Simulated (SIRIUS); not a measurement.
Write the native input for SIRIUS 7.10.0 that does the following.

```yaml
Task: single point
Functional: revPBE
Potentials_or_basis: PseudoDojo 0.4.1 PBE standard (scalar relativistic)
Cutoff: 807 eV
Density_cutoff: 3227 eV
k_mesh: 6 × 6 × 3
Occupations: fermi-dirac, width 0.05 eV
Spin: no spin polarisation
Libxc_names: "[\"XC_GGA_X_PBE_R\", \"XC_GGA_C_PBE\"]"
Energy_tol: 1e-08 Ha
Density_tol: 1e-06
Mixer: anderson
Mixing_beta: 0.7
Max_scf: 100
Radial_cutoff_for_the_potentials'_integrals: 6.5 bohr
```

The system is TaS2.

```xyz
3
Lattice="3.0482 0.0000 0.0000 0.0000 3.0482 0.0000 0.0000 0.0000 7.3359" Properties=species:S:1:pos:R:3 pbc="T T T"
Ta    0.0000    0.0000    0.0000
S     1.5241    1.5241    1.4847
S     1.5241    1.5241    5.8512
```

The cell was built by a generator and needn't be a form met in nature.

These files were run (other wordings do the same):

sirius.json

```json
{
  "control": {
    "processing_unit": "cpu",
    "verbosity": 2,
    "num_bands_to_print": 20,
    "print_forces": true,
    "print_stress": true
  },
  "parameters": {
    "electronic_structure_method": "pseudopotential",
    "xc_functionals": ["XC_GGA_X_PBE_R", "XC_GGA_C_PBE"],
    "gk_cutoff": 7.7,
    "pw_cutoff": 15.4,
    "ngridk": [6, 6, 3],
    "shiftk": [0, 0, 0],
    "smearing": "fermi_dirac",
    "smearing_width": 0.0018374661,
    "num_bands": 20,
    "num_mag_dims": 0,
    "num_dft_iter": 100,
    "energy_tol": 1e-08,
    "density_tol": 1e-06
  },
  "iterative_solver": {
    "type": "davidson",
    "min_tolerance": 1e-09,
    "tolerance_scale": [0.1, 0.25]
  },
  "mixer": {
    "type": "anderson",
    "beta": 0.7,
    "max_history": 8
  },
  "settings": {
    "tol_ne": 1e-10,
    "pseudo_grid_cutoff": 6.5
  },
  "unit_cell": {
    "lattice_vectors": [
      [5.760225378562, 0.0, 0.0],
      [0.0, 5.760225378562, 0.0],
      [0.0, 0.0, 13.862879672165]
    ],
    "atom_coordinate_units": "lattice",
    "atom_types": ["Ta", "S"],
    "atom_files": {
      "Ta": "Ta.json",
      "S": "S.json"
    },
    "atoms": {
      "Ta": [
        [0.0, 0.0, 0.0]
      ],
      "S": [
        [0.5, 0.5, 0.20239],
        [0.5, 0.5, 0.79761]
      ]
    }
  }
}
```

Potentials or basis: PseudoDojo 0.4.1 PBE standard (scalar relativistic).

The run is started by

```bash
$ upf_to_json Ta.upf
$ upf_to_json S.upf
$ OMP_NUM_THREADS=1 sirius.scf --input=sirius.json --output=out.json --task=0
```

Results of the run:

```
Pressure               : 1.0 GPa
Largest force          : 0.003 eV/Å
Band gap on the k mesh : none (metal or under the smearing width)
```

Caveat: the potentials were made for another functional, which shifts forces and pressure; this functional lacks dispersion, which binds the layers, so the pressure and a relaxed spacing across them are unreliable.

It took 56 s on 1 thread of Arm Neoverse N1, on a shared host, peak memory 0.36 GiB.
